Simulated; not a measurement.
The calculation used DFT PBE, scalar-relativistic, plane waves, PAW. Cutoff 420 eV, Γ-centred meshes of about 0.25 Å⁻¹ or finer for metals and 0.3 Å⁻¹ for insulators (2π included), Gaussian smearing. No spin polarisation.

Relaxed forms of MgZr₂N₄:

Cell 1.

```cif
data_structure
_symmetry_space_group_name_H-M 'C2/m'
_symmetry_Int_Tables_number 12
_cell_length_a 10.9989
_cell_length_b 4.3190
_cell_length_c 3.8987
_cell_angle_alpha 90.000
_cell_angle_beta 99.982
_cell_angle_gamma 90.000
_cell_volume 182.40
loop_
_atom_site_label
_atom_site_type_symbol
_atom_site_symmetry_multiplicity
_atom_site_Wyckoff_symbol
_atom_site_fract_x
_atom_site_fract_y
_atom_site_fract_z
_atom_site_occupancy
Mg1 Mg 2 c 0.00000 0.00000 0.50000 1
Zr1 Zr 4 i 0.64582 0.00000 0.97481 1
N1 N 4 i 0.83862 0.00000 0.10525 1
N2 N 4 i 0.55042 0.00000 0.40030 1
```

Cell 2.

```cif
data_structure
_symmetry_space_group_name_H-M 'I-42d'
_symmetry_Int_Tables_number 122
_cell_length_a 6.5299
_cell_length_b 6.5299
_cell_length_c 7.1366
_cell_angle_alpha 90.000
_cell_angle_beta 90.000
_cell_angle_gamma 90.000
_cell_volume 304.30
loop_
_atom_site_label
_atom_site_type_symbol
_atom_site_symmetry_multiplicity
_atom_site_Wyckoff_symbol
_atom_site_fract_x
_atom_site_fract_y
_atom_site_fract_z
_atom_site_occupancy
Mg1 Mg 4 a 0.00000 0.00000 0.00000 1
Zr1 Zr 8 d 0.12619 0.25000 0.62500 1
N1 N 16 e 0.68274 0.08561 0.06523 1
```

Question: How do gap and energy differ between these forms?

Answer: Gaps on the mesh: 0.75 eV for cell 1, none for cell 2. Lowest in energy is cell 1; cell 2 lies 166 meV/atom higher. The lowest form also has the widest gap. Counting N atoms around Mg and Zr (those within 1.25 times the shortest such distance or 1.15 times the sum of covalent radii; a plus sign parts nearer from farther groups): cell 1 (C2/m, 13.0 Å³/atom) has Mg 6, Zr 6 and N–N pairs (shortest 1.46 Å); cell 2 (I-42d, 10.9 Å³/atom) has Mg 4+4, Zr 8.

Gaps are read on each cell's k mesh and can be smaller between its points; Kohn–Sham gaps at this level usually fall short of measured ones, and a small gap can close altogether. Trial moments fell under 0.15 μB along the way in I-42d; another start might hold them. With atoms moved at random, cell 1 came back. Cell 2 had no clear such test and can be a saddle point. Some types were kept out of the candidates beforehand, so the set may lack a known form.

Wall-clock times, where recorded: PBE single point (14 atoms), 40 s on one thread; PBE cell relaxation (2 runs, 7 to 14 atoms), 71 s to 4.5 min each on one thread; PBE phonon run, 9.1 min on 3 threads. They ran on AMD EPYC 7R43 (Zen 3). Launch command of the longest: `dft run input.yaml --threads 3 --pin off --max-ram 7680MiB --backend cpu --events-out ev --progress --plain --runs-dir out`. This isn't a like-for-like benchmark. The hosts were shared, and the program was a development build.
